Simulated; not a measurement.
**ZnF2: the cell at several levels of theory**

The task here is to estimate one member of a computed series from the others.

The runs shown are made with an electronic-structure code. PAW datasets, plane waves, zero pressure. Simulation only: spin-unpolarised, and no claim that this is the phase found in nature.

## The cell

This is the cell as the run starts from it, not yet at rest; its lengths are not the crystal's.

It is cubic, Fm-3m (No. 225); conventional cell a = 4.042 Å, 5.50 Å³ an atom. Zn has 8 F at 1.75 Å; F has 4 Zn at 1.75 Å.

Structure file:

```cif
data_structure
_symmetry_space_group_name_H-M 'P 1'
_symmetry_Int_Tables_number 1
_cell_length_a 2.8578
_cell_length_b 2.8578
_cell_length_c 2.8578
_cell_angle_alpha 60.000
_cell_angle_beta 60.000
_cell_angle_gamma 60.000
_cell_volume 16.50
loop_
_atom_site_label
_atom_site_type_symbol
_atom_site_fract_x
_atom_site_fract_y
_atom_site_fract_z
_atom_site_occupancy
Zn1 Zn 0.00000 0.00000 0.00000 1
F1 F 0.25000 0.25000 0.25000 1
F2 F 0.75000 0.75000 0.75000 1
```

Set-up of the first run:

The input, input.yaml:

```yaml
crystal:
  lattice:
    - [0.0, 2.020753909, 2.020753909]
    - [2.020753909, 0.0, 2.020753909]
    - [2.020753909, 2.020753909, 0.0]
  atoms:
    - { symbol: Zn, position: [0.0, 0.0, 0.0] }
    - { symbol: F, position: [0.25, 0.25, 0.25] }
    - { symbol: F, position: [0.75, 0.75, 0.75] }
kpoints:
  mp_grid: { grid: [10, 10, 10] }
hamiltonian:
  xc: pbe
scf:
  occupations: { method: fermi_dirac, width: 0.02 }
relax:
  f_tol: 0.005
  cell: {}
```

Run with:

```
$ dft run input.yaml --threads 2 --pin off --max-ram 2211MiB --backend cpu --events-out ev --progress --plain --runs-dir out
```

Steps of the session up to this table: Relaxing with PBE; Relaxation with r2SCAN; Relaxing with PBEsol; LDA: cell and atoms; Relaxation with HSE06.

One of the session's tables, all rows but one given; the rest of the session is left out.

```
 level  a (Å)  volume (Å³/atom)
   PBE  5.078            10.913
r2SCAN  4.985            10.325
PBEsol  4.992            10.364
   LDA      ?                 ?
 HSE06  5.014            10.502
```

Q: Estimate the row for LDA from the others.

The run gave: a (Å): 4.912; volume (Å³/atom): 9.874. In the column «a (Å)» it is the lowest.

In words: The first relaxation changed the volume by +98.4 % from the start. LDA gives the smallest cell and PBE the largest; they differ by 10.5 % in volume, a mean of 3.4 % in length. The meshes differ: PBE 10×10×10, r2SCAN 8×8×8, PBEsol 8×8×8, LDA 8×8×8, HSE06 6×6×6.

Wall time of the runs with 3 atoms in the input: PBEsol relaxation, 3 s; LDA relaxation, 3.7 s; r2SCAN relaxation, 5.9 s; PBE relaxation, 9.6 s; HSE06 relaxation, 66 s. They ran on 2 threads of Arm Neoverse V2. This isn't a like-for-like benchmark. The hosts were shared, so the times are rough. The program was a development build.
